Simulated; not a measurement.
Level of theory: DFT PBE, scalar-relativistic, plane waves, PAW. All cells share a 420 eV cutoff and Γ-centred k meshes spaced at most about 0.3 Å⁻¹ (about 0.25 or finer for metals, 2π included). No spin polarisation.

Temperature and zero-point effects are left out.

Two forms of In₂Te₂S were relaxed alike.

A.

```xyz
10
Lattice="7.9744 0.0000 0.0000 0.0000 7.9744 0.0000 0.0000 0.0000 4.6221" Properties=species:S:1:pos:R:3 pbc="T T T"
In    5.0602    1.0730    2.3110
In    2.9143    6.9015    2.3110
In    1.0730    2.9143    2.3110
In    6.9015    5.0602    2.3110
Te    1.5367    5.5239    0.0000
Te    6.4377    2.4505    0.0000
Te    5.5239    6.4377    0.0000
Te    2.4505    1.5367    0.0000
S     0.0000    0.0000    0.0000
S     3.9872    3.9872    0.0000
```

B.

```xyz
5
Lattice="-2.9815 2.9815 4.1351 2.9815 -2.9815 4.1351 2.9815 2.9815 -4.1351" Properties=species:S:1:pos:R:3 pbc="T T T"
In    0.0000    0.0000    2.6019
In    0.0000    0.0000    5.6682
Te    0.0000    2.9815    2.0675
Te    2.9815    0.0000    2.0675
S     0.0000    0.0000    0.0000
```

**Question.** Which is lower in energy, and by how much?

**Answer.** A is lower, by 30 meV/atom. A has space group P4/mbm (No. 127), 29.4 Å³/atom and no gap on its mesh; B has space group I4/mmm (No. 139), 29.4 Å³/atom and no gap. Counting S or Te atoms around In (for each partner element, those within 1.25 times its shortest distance or 1.15 times the sum of covalent radii, where it is the nearest in units of that sum or under 1.3; a plus sign parts groups by distance over the sum of covalent radii), A has In 2+4 and B has In 5. In A, In has 2 Te at 3.02 Å, 1 In at 3.03 Å and 4 Te at 3.52 Å; Te has 2 S at 2.89 Å and 2 In at 3.02 Å; S is surrounded by 4 Te at 2.89 Å. In B, In is surrounded by 1 S at 2.60 Å, 4 Te at 3.03 Å and 1 In at 3.07 Å; Te has 4 In at 3.03 Å; S is surrounded by 2 In at 2.60 Å. Both come from invented guesses. The lowest form computed isn't among them: it has space group P-3m1 (No. 164), 31.1 Å³/atom and lies 281 meV/atom below the best shown.

These runs have no spin–orbit coupling, which can matter for Te. Cells relaxed within their symmetry can be saddle points. Some structure types and database cells were kept out of the candidates from the start, so a known form may be missing.
